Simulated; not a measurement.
# Equation of state of thallium, dhcp

All numbers below come from DFT, BLYP, plane waves (420 eV) with PAW, scalar-relativistic. The PAW files were generated under PBE, with cores re-solved for the functional.

The cell is scaled uniformly from the relaxed one, with fractional coordinates and shape fixed. Energies are extrapolated to zero smearing, pressures are those at the given smearing. Magnetic state: spin not included.

```tsv
V (Å³/atom)	E − E₀ (meV/atom)	P (GPa)
31.124	35.9	3.26
32.539	14.1	1.89
33.954	2.9	0.83
35.368	0.0	0.01
36.783	3.6	-0.62
38.198	12.0	-1.11
39.612	24.3	-1.49
```

Task: Fit a third-order Birch-Murnaghan equation.

Result: V₀ = 35.24 Å³/atom, B₀ = 18.4 GPa, B₀′ = 5.4.

Time and hardware: 7 timed runs behind this (BLYP equation of state; inputs of 4 atoms) took 2.1 to 2.6 s of wall time each (median 2.3 s), on 2 threads (processor not recorded). The program was a development build.
